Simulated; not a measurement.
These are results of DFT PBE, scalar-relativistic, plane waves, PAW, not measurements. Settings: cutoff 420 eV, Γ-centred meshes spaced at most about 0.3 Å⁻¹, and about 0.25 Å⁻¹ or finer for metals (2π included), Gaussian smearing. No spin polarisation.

These are static total energies at zero pressure.

Two forms of Ti₂W₃ were relaxed alike.

A.

```cif
data_structure
_symmetry_space_group_name_H-M 'I4/mmm'
_symmetry_Int_Tables_number 139
_cell_length_a 3.1839
_cell_length_b 3.1839
_cell_length_c 15.8832
_cell_angle_alpha 90.000
_cell_angle_beta 90.000
_cell_angle_gamma 90.000
_cell_volume 161.01
loop_
_atom_site_label
_atom_site_type_symbol
_atom_site_symmetry_multiplicity
_atom_site_Wyckoff_symbol
_atom_site_fract_x
_atom_site_fract_y
_atom_site_fract_z
_atom_site_occupancy
Ti1 Ti 4 e 0.50000 0.50000 0.40105 1
W1 W 4 e 0.50000 0.50000 0.20343 1
W2 W 2 b 0.50000 0.50000 0.00000 1
```

B.

```cif
data_structure
_symmetry_space_group_name_H-M 'R-3m:H'
_symmetry_Int_Tables_number 166
_cell_length_a 4.4990
_cell_length_b 4.4990
_cell_length_c 13.7977
_cell_angle_alpha 90.000
_cell_angle_beta 90.000
_cell_angle_gamma 120.000
_cell_volume 241.86
loop_
_atom_site_label
_atom_site_type_symbol
_atom_site_symmetry_multiplicity
_atom_site_Wyckoff_symbol
_atom_site_fract_x
_atom_site_fract_y
_atom_site_fract_z
_atom_site_occupancy
Ti1 Ti 6 c 0.66667 0.33333 0.13023 1
W1 W 6 c 0.33333 0.66667 0.06962 1
W2 W 3 a 0.00000 0.00000 0.00000 1
```

Question: Which would you expect to be lower, and how large is the difference?

Answer: B is lower, by 72 meV/atom. A has Ti and W ordered on bcc sites, space group I4/mmm (No. 139), 16.1 Å³/atom and no gap on its mesh; B has Ti and W ordered on bcc sites, space group R-3m (No. 166), 16.1 Å³/atom and no gap. In A, Ti has 8 W at 2.75–2.80 Å, 1 W at 3.14 Å and 5 Ti at 3.14–3.18 Å; W on a site of symmetry 4mm is surrounded by 4 W at 2.69 Å, 4 Ti at 2.80 Å, 1 Ti at 3.14 Å and 5 W at 3.18–3.23 Å; W on a site of symmetry 4/mmm is surrounded by 8 Ti at 2.75 Å and 6 W at 3.18–3.23 Å. In B, Ti is surrounded by 5 W at 2.73–2.80 Å, 3 Ti at 2.79 Å and 6 W at 3.16–3.18 Å; W on a site of symmetry 3m has 4 W at 2.68–2.77 Å, 4 Ti at 2.73–2.76 Å, 3 Ti at 3.18 Å and 3 W at 3.23 Å; around W on a site of symmetry -3m lie 6 W at 2.77 Å, 2 Ti at 2.80 Å and 6 Ti at 3.16 Å. Both come from invented guesses. Shaken at random and relaxed again, B came back.

These runs have no spin–orbit coupling, which can matter for W. Cells without such a test can be saddle points.
